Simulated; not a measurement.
**Zn16CO18 slab: relaxing the atoms and phonons**

Aim: for Zn16CO18 slab, 2 runs in a chain (relaxing the atoms and phonons).

Program: an electronic-structure code. Level of theory: DFT PBE, scalar-relativistic, plane waves, PAW. These are calculated values, not measurements.

**1. The starting structure**

Symmetry: P1, No. 1, triclinic system. The conventional cell has a = 5.305 Å, b = 6.574 Å, c = 25.000 Å, α = 90.00°, β = 90.00°, γ = 90.00°. Zn (site symmetry 1) has 3 O at 2.00 to 2.01 Å as nearest neighbours. Around Zn (site symmetry 1) lie 4 O at 2.00 to 2.01 Å. O (site symmetry 1) is surrounded by 3 Zn at 2.00 to 2.01 Å. Around O (site symmetry 1) lie 4 Zn at 2.00 to 2.01 Å. Only part of the 35 independent sites is listed.

As a file:

```xyz
35
Lattice="6.5740 0.0000 0.0000 0.0000 5.3050 0.0000 0.0000 0.0000 25.0000" Properties=species:S:1:pos:R:3 pbc="T T T"
Zn    1.6435    0.0000    1.0000
Zn    0.0000    2.6525    1.9489
O     1.6435    2.0143    1.0000
O     0.0000    4.6668    1.9489
Zn    0.0000    0.0000    3.8466
Zn    1.6435    2.6525    4.7955
O     0.0000    2.0143    3.8466
O     1.6435    4.6668    4.7955
Zn    1.6435    0.0000    6.6933
Zn    0.0000    2.6525    7.6421
O     1.6435    2.0143    6.6933
O     0.0000    4.6668    7.6421
Zn    0.0000    0.0000    9.5399
Zn    1.6435    2.6525   10.4887
O     0.0000    2.0143    9.5399
O     1.6435    4.6668   10.4887
Zn    4.9305    0.0000    1.0000
Zn    3.2870    2.6525    1.9489
O     4.9305    2.0143    1.0000
O     3.2870    4.6668    1.9489
Zn    3.2870    0.0000    3.8466
Zn    4.9305    2.6525    4.7955
O     3.2870    2.0143    3.8466
O     4.9305    4.6668    4.7955
Zn    4.9305    0.0000    6.6933
Zn    3.2870    2.6525    7.6421
O     4.9305    2.0143    6.6933
O     3.2870    4.6668    7.6421
Zn    3.2870    0.0000    9.5399
Zn    4.9305    2.6525   10.4887
O     3.2870    2.0143    9.5399
O     4.9305    4.6668   10.4887
C     0.9785    5.0988   11.6181
O     1.9255    5.9122   11.8516
O    -0.2591    5.3731   11.6969
```

**2. Relaxing the atoms: Zn16CO18 slab, no spin**

Contents of input.yaml:

```yaml
crystal:
  lattice:
    - [6.574, 0.0, 0.0]
    - [0.0, 5.305, 0.0]
    - [0.0, 0.0, 25.0]
  atoms:
    - { symbol: Zn, position: [0.25, 0.0, 0.04] }
    - { symbol: Zn, position: [0.0, 0.5, 0.077955] }
    - { symbol: O, position: [0.25, 0.3797, 0.04] }
    - { symbol: O, position: [0.0, 0.8797, 0.077955] }
    - { symbol: Zn, position: [0.0, 0.0, 0.153865] }
    - { symbol: Zn, position: [0.25, 0.5, 0.19182] }
    - { symbol: O, position: [0.0, 0.3797, 0.153865] }
    - { symbol: O, position: [0.25, 0.8797, 0.19182] }
    - { symbol: Zn, position: [0.25, 0.0, 0.26773] }
    - { symbol: Zn, position: [0.0, 0.5, 0.305685] }
    - { symbol: O, position: [0.25, 0.3797, 0.26773] }
    - { symbol: O, position: [0.0, 0.8797, 0.305685] }
    - { symbol: Zn, position: [0.0, 0.0, 0.381595] }
    - { symbol: Zn, position: [0.25, 0.5, 0.41955] }
    - { symbol: O, position: [0.0, 0.3797, 0.381595] }
    - { symbol: O, position: [0.25, 0.8797, 0.41955] }
    - { symbol: Zn, position: [0.75, 0.0, 0.04] }
    - { symbol: Zn, position: [0.5, 0.5, 0.077955] }
    - { symbol: O, position: [0.75, 0.3797, 0.04] }
    - { symbol: O, position: [0.5, 0.8797, 0.077955] }
    - { symbol: Zn, position: [0.5, 0.0, 0.153865] }
    - { symbol: Zn, position: [0.75, 0.5, 0.19182] }
    - { symbol: O, position: [0.5, 0.3797, 0.153865] }
    - { symbol: O, position: [0.75, 0.8797, 0.19182] }
    - { symbol: Zn, position: [0.75, 0.0, 0.26773] }
    - { symbol: Zn, position: [0.5, 0.5, 0.305685] }
    - { symbol: O, position: [0.75, 0.3797, 0.26773] }
    - { symbol: O, position: [0.5, 0.8797, 0.305685] }
    - { symbol: Zn, position: [0.5, 0.0, 0.381595] }
    - { symbol: Zn, position: [0.75, 0.5, 0.41955] }
    - { symbol: O, position: [0.5, 0.3797, 0.381595] }
    - { symbol: O, position: [0.75, 0.8797, 0.41955] }
    - { symbol: C, position: [0.148837, 0.961122, 0.464726] }
    - { symbol: O, position: [0.292903, 1.114451, 0.474066] }
    - { symbol: O, position: [-0.03942, 1.012841, 0.467876] }
scf:
  occupations: { method: fixed }
output:
  forces: true
  write_density: true
  write_potential: true
  elf: true
  volumetric_format: npy
hamiltonian:
  xc: pbe
kpoints:
  mp_grid: { grid: [3, 4, 1] }
relax:
  f_tol: 0.02
  max_steps: 120
  constraints: [{ sites: [0, 1, 2, 3, 4, 5, 6, 7, 16, 17, 18, 19, 20, 21, 22, 23] }]
```

The run is started by

```bash
$ dft run input.yaml --threads 12 --pin off --max-ram 16384MiB --backend cpu --events-out ev --progress --plain --runs-dir out
```

Output:

```text
Warning: RAYON_NUM_THREADS=12 ignored (pool sized by the plan → 12); use --threads N
Engine: dft, x86_64-unknown-linux-gnu
Pseudopotentials: kind: paw
Pseudopotential: Zn, paw, valence charge 12, recommended cutoff 420 eV (normal), Zn.paw
Pseudopotential: O, paw, valence charge 6, recommended cutoff 420 eV (normal), O.paw
Pseudopotential: C, paw, valence charge 4, recommended cutoff 420 eV (normal), C.paw
Functional definition: PBE
  parameter kappa = 0.804
  parameter beta = 0.06672455060314922
  exchange = pbe_x(kappa = kappa, mu = beta*pi^2/3)
  correlation = pbe_c(beta = beta)
Crystal: 35 atoms, lattice volume = 871.877 Å³
Basis set: ecut = 420 eV, 16959 PW (Γ), exchange–correlation on 90×72×360 points (8 copies of the dense FFT grid, shifted against one another)
Bands: 187, of which v1, the nominal top of the filled ones, is band 152 counted from 1 (151 counted from 0)
Symmetry: 1 space group operations
Space group: P1 (ITA 1), of the structure as read, at distance tolerance 9.6e-5 Å
k-points: 7 of 12 (time reversal used)
Non-local potential: Zn, projectors of the file, l = 0: 2, l = 1: 2, l = 2: 3, l = 3: 1
Non-local potential: O, projectors of the file, l = 0: 2, l = 1: 2, l = 2: 1
Non-local potential: C, projectors of the file, l = 0: 2, l = 1: 2, l = 2: 1
PAW form: soft (Blöchl's): semilocal exchange-correlation on the pseudo side does not see the compensation charge
PAW one-centre angular grid: Zn, 590 points (default); XC on 64 Gauss nodes
PAW one-centre angular grid: O, 110 points (default); XC on 64 Gauss nodes
PAW one-centre angular grid: C, 110 points (default); XC on 64 Gauss nodes
Initial density: superposition of atomic densities (neutral atoms: chi_scale 0, normalization atom), corrected by the library's trained network
Initial wavefunctions: pseudopotential atomic-orbital guess
Functional: x = pbe(κ = 0.804, μ = 0.2195149727645171), c = pbe(β = 0.06672455060314922)
SCF iter   1: F=—  HF=-63564.633223 eV  |F-HF|=—  |Δ(HF+E_count)|=         —  Δρ=4.30e-3  dr2=2.52e-1  ethr=1.77e-3  ⟨swp⟩=5.6  Hψ=4736  notcnv=0  defer=230
preconditioner: auto → Resta (q_TF=auto, 2.289 Å⁻¹)  ε∞=4.4  [insulator: Δε(μ)=0.158 eV  Ē_g=11.951 eV  n_scr=168 (ndim 8)  ℏωp=21.9 eV  f_vac=0.497  ε∞_Penn≈4.4  vacuum switching on, ρ_ref=1.0e-2 e/Å³]
SCF iter   2: F=—  HF=-63564.622743 eV  |F-HF|=—  |Δ(HF+E_count)|=   1.05e-2  Δρ=3.58e-3  dr2=1.03e-1  ethr=8.28e-5  ⟨swp⟩=3.0  Hψ=2508  notcnv=0  defer=231
SCF iter   3: F=—  HF=-63564.609401 eV  |F-HF|=—  |Δ(HF+E_count)|=   1.33e-2  Δρ=1.11e-3  dr2=1.09e-2  ethr=3.38e-5  ⟨swp⟩=2.6  Hψ=2183  notcnv=0  defer=231
SCF iter   4: F=—  HF=-63564.609770 eV  |F-HF|=—  |Δ(HF+E_count)|=   3.68e-4  Δρ=6.08e-4  dr2=3.29e-3  ethr=3.57e-6  ⟨swp⟩=2.0  Hψ=2396  notcnv=0  defer=231
SCF iter   5: F=—  HF=-63564.609787 eV  |F-HF|=—  |Δ(HF+E_count)|=   1.76e-5  Δρ=1.78e-4  dr2=3.43e-4  ethr=1.08e-6  ⟨swp⟩=2.0  Hψ=2245  notcnv=0  defer=231
SCF iter   6: F=—  HF=-63564.609877 eV  |F-HF|=—  |Δ(HF+E_count)|=   8.93e-5  Δρ=1.04e-4  dr2=9.46e-5  ethr=1.13e-7  ⟨swp⟩=2.0  Hψ=2172  notcnv=0  defer=231
SCF iter   7: F=—  HF=-63564.609886 eV  |F-HF|=—  |Δ(HF+E_count)|=   8.92e-6  Δρ=4.71e-5  dr2=1.56e-5  ethr=3.11e-8  ⟨swp⟩=2.0  Hψ=2172  notcnv=0  defer=231
SCF iter   8: F=-63564.609895 eV  HF=-63564.609895 eV  |F-HF|=4.15e-7  |Δ(HF+E_count)|=   9.03e-6  Δρ=1.59e-5  dr2=1.97e-6  ethr=3.29e-9  ⟨swp⟩=11.1  Hψ=12807  notcnv=0
SCF 1 converged in 8 iterations: F = -63564.609895 eV  dr2 = 1.97e-6
relax step   1: F+E_penalty+E_count = -63564.60989500 eV  Δ(F+E_penalty+E_count) = +0.000e0 eV  max|allowed force component| = 7.387e0 eV/Å  Δτ_max = 0.0000 Å  (8 SCF iters, dr2 threshold 1.00e-5 eV, accepted)
[... from here on, the SCF cycles and remarks between the steps are left out, and one step in 2 is shown ...]
relax step   2: F+E_penalty+E_count = -63567.91561092 eV  Δ(F+E_penalty+E_count) = -3.306e0 eV  max|allowed force component| = 3.764e0 eV/Å  Δτ_max = 0.1946 Å  (7 SCF iters, dr2 threshold 1.00e-4 eV, accepted)
relax step   4: F+E_penalty+E_count = -63569.50499711 eV  Δ(F+E_penalty+E_count) = -3.004e-1 eV  max|allowed force component| = 2.265e0 eV/Å  Δτ_max = 0.2000 Å  (6 SCF iters, dr2 threshold 1.00e-4 eV, accepted)
relax step   6: F+E_penalty+E_count = -63569.82456933 eV  Δ(F+E_penalty+E_count) = -1.197e-1 eV  max|allowed force component| = 1.111e0 eV/Å  Δτ_max = 0.2000 Å  (6 SCF iters, dr2 threshold 1.00e-4 eV, accepted)
relax step   8: F+E_penalty+E_count = -63570.01370296 eV  Δ(F+E_penalty+E_count) = -8.500e-2 eV  max|allowed force component| = 5.200e-1 eV/Å  Δτ_max = 0.2000 Å  (6 SCF iters, dr2 threshold 9.87e-5 eV, accepted)
relax step  10: F+E_penalty+E_count = -63570.15321214 eV  Δ(F+E_penalty+E_count) = -6.277e-2 eV  max|allowed force component| = 4.533e-1 eV/Å  Δτ_max = 0.2000 Å  (6 SCF iters, dr2 threshold 1.00e-4 eV, accepted)
relax step  12: F+E_penalty+E_count = -63570.28084308 eV  Δ(F+E_penalty+E_count) = -6.357e-2 eV  max|allowed force component| = 6.901e-1 eV/Å  Δτ_max = 0.2000 Å  (6 SCF iters, dr2 threshold 1.00e-4 eV, accepted)
relax step  14: F+E_penalty+E_count = -63570.47810388 eV  Δ(F+E_penalty+E_count) = -1.118e-1 eV  max|allowed force component| = 9.790e-1 eV/Å  Δτ_max = 0.1946 Å  (6 SCF iters, dr2 threshold 1.00e-4 eV, accepted)
relax step  16: F+E_penalty+E_count = -63570.63649869 eV  Δ(F+E_penalty+E_count) = -5.380e-2 eV  max|allowed force component| = 5.455e-1 eV/Å  Δτ_max = 0.1946 Å  (6 SCF iters, dr2 threshold 1.00e-4 eV, accepted)
relax step  18: F+E_penalty+E_count = -63570.65919006 eV  Δ(F+E_penalty+E_count) = -5.594e-3 eV  max|allowed force component| = 1.369e-1 eV/Å  Δτ_max = 0.0291 Å  (5 SCF iters, dr2 threshold 3.53e-5 eV, accepted)
relax step  20: F+E_penalty+E_count = -63570.65990714 eV  Δ(F+E_penalty+E_count) = -2.340e-6 eV  max|allowed force component| = 1.936e-2 eV/Å  Δτ_max = 0.0000 Å  (3 SCF iters, accepted)
NSCF: frozen V_eff on 7 k-points
[... 1 line left out ...]
WARN: The output density's exchange-correlation potential varies sharply where the density is thin. Do not read a vacuum level from v_tot or v_xc, or from such a field of the output density. On a cell that repeats whose density bears no net charge and no dipole along the vacuum's axis use v_es (v_loc + v_h of the components); under efield.dipole_correction with no amplitude use v_es + v_field, which holds any external_charges[].barrier, or the levels of the report's work_function block, which leave it out; under a non-zero efield.amplitude the vacuum is tilted and has no level; on a cell that repeats and bears such a dipole with no correction it is tilted too, and efield.dipole_correction with no amplitude gives each side of its ramp a level where efield: is served; in a cell that repeats whose density bears a net charge (total_charge, or a fill off its count) it is curved and has none; of a slab under crystal.periodic whose density bears no net charge use v_es, which has a level on each side, short of where the two are joined; of another it falls or rises all the way out and has none; of a slab beside external_charges read slab_vacuum_level instead, which it has where they leave it neutral. The grid or the basis barely resolves most such structure, and the values can differ between equally converged runs; as a rule a tighter scf.convergence.dr2_threshold does not remove it. Where the density itself ripples (under the LDA too) a higher basis.ecutwfc lessens it. The files hold the spikes' plane waves up to the density's cutoff. Files: v_tot_of_output_density and the like, and their columns of v_z.tsv (output.write_potential); v_xc_of_output_density and the like, and their columns of v_comp_z.tsv (output.write_potential_components). Measured: with its Gaussian average of σ = 0.25 Å subtracted twice, the exchange-correlation potential is over 0.1 eV at 188 of the grid points where the equally averaged density (valence and model cores) is under 1e-3 e/Å³, and 0.302 eV at the most among them, at an averaged density of 4.1e-7 e/Å³. The input density's (outcome.potential() and, of a run that writes arrays, v_tot and v_xc) is over 0.1 eV, so measured, at 83 points of its own thin density, 0.161 eV at the most. See output.write_potential in the manual, Limitations
SCF converged after 3 iterations
Free energy (F): -63570.659907 eV
Harris-Foulkes:  -63570.659907 eV  (|F-HF|=5.84e-8)
Internal energy: -63570.659907 eV  (E = F + TS)
E sigma→0 (E₀):  -63570.659907 eV
Fermi energy:    0.126727 eV
--- Per-component energies (eV) ---
  E_band       = -1725.371566
  E_kinetic    = 5312.028399
  E_local      = -308883.393484  (includes V_loc(G=0)·N_el)
  E_nonlocal   = 10801.513881
  E_hartree    = 150354.343074
  E_xc         = -3543.784206
  E_vxc        = -2550.642909  (∫ρ·V_xc dr)
  E_paw        = -32258.022590  (= ΣΔE_a)
  E_vpaw       = -7113.619409  (= ΣTr[D̂ρ^β])
  E_aug_tail   = 0.037515  (compensation charges beyond the density's cutoff)
  E_ewald      = 114646.617504
  E_smearing   = -0.000000  (= −TS)
  E_closure    = -0.000000  (closes the sum)
  Σ components = -63570.659907   (vs F -63570.659907, Δ=0.00e0)
--- Forces (eV/Å), atoms counted from 1 ---
  atom   1  Zn     0.00002865     1.42339552     1.16598066
  atom   2  Zn    -0.00087776    -0.68200783    -0.85892875
  atom   3  O     -0.00007386    -0.76632536     0.29240777
  atom   4  O     -0.00042604    -0.08483813    -0.86612803
  atom   5  Zn     0.00939370     0.22175035     0.12402030
  atom   6  Zn    -0.00036522    -0.04980498    -0.10590657
  atom   7  O     -0.01783389    -0.05020270     0.42610134
  atom   8  O     -0.00115290    -0.00006868    -0.22610802
  atom   9  Zn    -0.00014038    -0.00015018    -0.00058712
  atom  10  Zn    -0.00054790     0.00028450     0.00123060
  atom  11  O      0.00008427     0.00033641    -0.00098290
  atom  12  O     -0.00022078    -0.00020064    -0.00214205
  atom  13  Zn     0.00196998     0.00010861     0.00211668
  atom  14  Zn     0.00086335     0.00462899     0.00977746
  atom  15  O     -0.00399869    -0.00157440    -0.00394070
  atom  16  O      0.00032101     0.00533647    -0.00603113
  atom  17  Zn     0.00000006     1.42402855     1.16520154
  atom  18  Zn     0.00080573    -0.68201808    -0.85886269
  atom  19  O     -0.00004467    -0.76679265     0.29082649
  atom  20  O      0.00022116    -0.08484044    -0.86618657
  atom  21  Zn    -0.00998155     0.22176721     0.12379186
  atom  22  Zn    -0.00100914    -0.07457308     0.03271036
  atom  23  O      0.01487376    -0.05025111     0.42590592
  atom  24  O     -0.00151808     0.00212695    -0.26474210
  atom  25  Zn     0.00003837     0.00138601     0.00280709
  atom  26  Zn     0.00130230    -0.00010268     0.00123732
  atom  27  O      0.00037714     0.00139955    -0.00088301
  atom  28  O      0.00094358     0.00044235    -0.00083129
  atom  29  Zn    -0.00195614     0.00061348     0.00157207
  atom  30  Zn     0.00010090    -0.00145175     0.00110048
  atom  31  O      0.00435065    -0.00152228    -0.00473102
  atom  32  O      0.00074016     0.00006677    -0.00433055
  atom  33  C      0.00341430    -0.01772131     0.01935674
  atom  34  O      0.00001813     0.00044434    -0.00661158
  atom  35  O      0.00019290     0.00632515    -0.00826393
  max |Σ_I F_I| component: 1.07e-4 eV/Å
--- Band table (eV; the first three rows and the last of 7) ---
[... 4 lines left out ...]
--- Relaxed structure (20 steps of the walk, 20 accepted, 0 SCFs on fresh bases) ---
  F+E_penalty+E_count = -63570.65990714 eV   max|allowed force component| = 1.936e-2 eV/Å
  atoms:
    - { symbol: Zn, position: [0.24999999999999997, 0.0, 0.039999999999999994] }
    - { symbol: Zn, position: [0.0, 0.49999999999999994, 0.07795499999999998] }
    - { symbol: O, position: [0.24999999999999997, 0.3797, 0.039999999999999994] }
    - { symbol: O, position: [0.0, 0.8797, 0.07795499999999998] }
    - { symbol: Zn, position: [0.0, 0.0, 0.15386499999999997] }
    - { symbol: Zn, position: [0.24999999999999997, 0.49999999999999994, 0.19181999999999996] }
    - { symbol: O, position: [0.0, 0.3797, 0.15386499999999997] }
    - { symbol: O, position: [0.24999999999999997, 0.8797, 0.19181999999999996] }
    - { symbol: Zn, position: [0.24962857452286089, 0.004464828276839608, 0.26698993509723185] }
    - { symbol: Zn, position: [0.004140524870496092, 0.5061110490991139, 0.30650719363851076] }
    - { symbol: O, position: [0.24960349803239104, 0.38231904615890255, 0.2682941265991262] }
    - { symbol: O, position: [-0.0005541229292298904, 0.8828806586237721, 0.30338241996078297] }
    - { symbol: Zn, position: [-0.018976550535316276, 0.01263402965585681, 0.3779952429455756] }
    - { symbol: Zn, position: [0.24921625313378815, 0.4295770952241249, 0.43382564674198043] }
    - { symbol: O, position: [0.004564546222075339, 0.38482616381103246, 0.3839423057816282] }
    - { symbol: O, position: [0.24929933401778823, 0.8907429326274607, 0.4085355103779151] }
    - { symbol: Zn, position: [0.75, 0.0, 0.039999999999999994] }
    - { symbol: Zn, position: [0.49999999999999994, 0.49999999999999994, 0.07795499999999998] }
    - { symbol: O, position: [0.75, 0.3797, 0.039999999999999994] }
    - { symbol: O, position: [0.49999999999999994, 0.8797, 0.07795499999999998] }
    - { symbol: Zn, position: [0.49999999999999994, 0.0, 0.15386499999999997] }
    - { symbol: Zn, position: [0.75, 0.49999999999999994, 0.19181999999999996] }
    - { symbol: O, position: [0.49999999999999994, 0.3797, 0.15386499999999997] }
    - { symbol: O, position: [0.75, 0.8797, 0.19181999999999996] }
    - { symbol: Zn, position: [0.7495866979116266, 0.006453149312559524, 0.2664864318463124] }
    - { symbol: Zn, position: [0.4949966723347069, 0.5061073157181504, 0.306525335103986] }
    - { symbol: O, position: [0.7495657622339821, 0.385088646564373, 0.26950266804484024] }
    - { symbol: O, position: [0.49976944366616305, 0.882873797749199, 0.3034015691203656] }
    - { symbol: Zn, position: [0.5176249943512494, 0.012634019932048293, 0.3780414219870131] }
    - { symbol: Zn, position: [0.7493411152328314, 0.532343695011238, 0.40749322926093945] }
    - { symbol: O, position: [0.4940607290318596, 0.3848381019096118, 0.3839824014298765] }
    - { symbol: O, position: [0.7493737698185277, 0.883936442955055, 0.4159808334448311] }
    - { symbol: C, position: [0.2490236062210724, 0.9114757407251438, 0.4632522185123701] }
    - { symbol: O, position: [0.24896391285042838, 1.1291834006393704, 0.4838823658656658] }
    - { symbol: O, position: [0.2488684296703313, 0.7038829480877132, 0.48851564665115377] }
```

Run time: 4.2 min. Hardware: 12 threads of Intel Xeon Platinum 8375C at 2.90GHz (Ice Lake), shared host; peak memory 5.6 GiB.

Relaxation path:

| step | energy from step 1 (eV/cell) | largest force component (eV/Å) |
| --- | --- | --- |
| 1 | 0.0000 | 7.3870 |
| 2 | -3.3057 | 3.7635 |
| 3 | -4.5947 | 2.7728 |
| 4 | -4.8951 | 2.2647 |
| 5 | -5.0950 | 1.2044 |
| 6 | -5.2147 | 1.1110 |
| 7 | -5.3188 | 0.5908 |
| 8 | -5.4038 | 0.5200 |
| 9 | -5.4805 | 0.5408 |
| 10 | -5.5433 | 0.4533 |
| 11 | -5.6074 | 0.4091 |
| 12 | -5.6709 | 0.6901 |
| 13 | -5.7564 | 1.2795 |
| 14 | -5.8682 | 0.9790 |
| 15 | -5.9728 | 0.7596 |
| 16 | -6.0266 | 0.5455 |
| 17 | -6.0437 | 0.3201 |
| 18 | -6.0493 | 0.1369 |
| 19 | -6.0500 | 0.0195 |
| 20 | -6.0500 | 0.0194 |

Step 1 is the start.

Atoms 1, 2, 3, 4, 5, 6, 7, 8, 17, 18, 19, 20, 21, 22, 23, 24, counted from 1, stay fixed.

Density in a lattice plane of the grid's cell (edges 5.30 and 25.00 Å, at 0.249 of the third edge), which holds Zn and O and C.

Ten even steps from ' ' (-0.01 e/Å³) to '@' (24.67 e/Å³):
```
            
            
            
            
            
            
            
            
            
  ..    ::  
      ..    
          ..
            
            
--  ..      
      @@  ::
            
            
@@  ..      
            
```
Columns run along the first of these edges and rows up along the second, over one cell in 6 and 20 even steps from the bottom left corner. Atoms in the plane (fractional): Zn at (0.00, 0.04), O at (0.38, 0.04), Zn at (0.50, 0.19), O at (0.88, 0.19), Zn at (0.00, 0.27), O at (0.38, 0.27), Zn at (0.43, 0.43), O at (0.89, 0.41), C at (0.91, 0.46), O at (0.13, 0.48), O at (0.70, 0.49).

ELF in the same plane.

Values, 12 rows by 6 columns:
```
0.00 0.00 0.00 0.00 0.00 0.00
0.00 0.00 0.00 0.00 0.00 0.00
0.00 0.00 0.00 0.00 0.00 0.00
0.00 0.00 0.00 0.00 0.00 0.00
0.00 0.02 0.00 0.00 0.03 0.01
0.59 0.84 0.24 0.32 0.77 0.62
0.78 0.05 0.11 0.07 0.12 0.68
0.03 0.02 0.03 0.04 0.02 0.02
0.02 0.15 0.80 0.74 0.04 0.14
0.65 0.04 0.12 0.09 0.13 0.78
0.13 0.12 0.47 0.25 0.03 0.07
0.17 0.18 0.67 0.61 0.03 0.11
```
Columns run along the first of these edges and rows up along the second, over one cell in 6 and 12 even steps from the bottom left corner. Atoms in the plane (fractional): Zn at (0.00, 0.04), O at (0.38, 0.04), Zn at (0.50, 0.19), O at (0.88, 0.19), Zn at (0.00, 0.27), O at (0.38, 0.27), Zn at (0.43, 0.43), O at (0.89, 0.41), C at (0.91, 0.46), O at (0.13, 0.48), O at (0.70, 0.49).

Both are smooth fields of the valence electrons: close to the nuclei they are not physical.

Maxima of ELF outside the ion cores: 0.90 beside O, off the lines to its neighbours, 0.6 Å from O; 0.87 on the C–O line, 0.6 Å from C; 0.86 in the shell around O, 0.6 Å from O.

(Continued in part 2 of 2.)
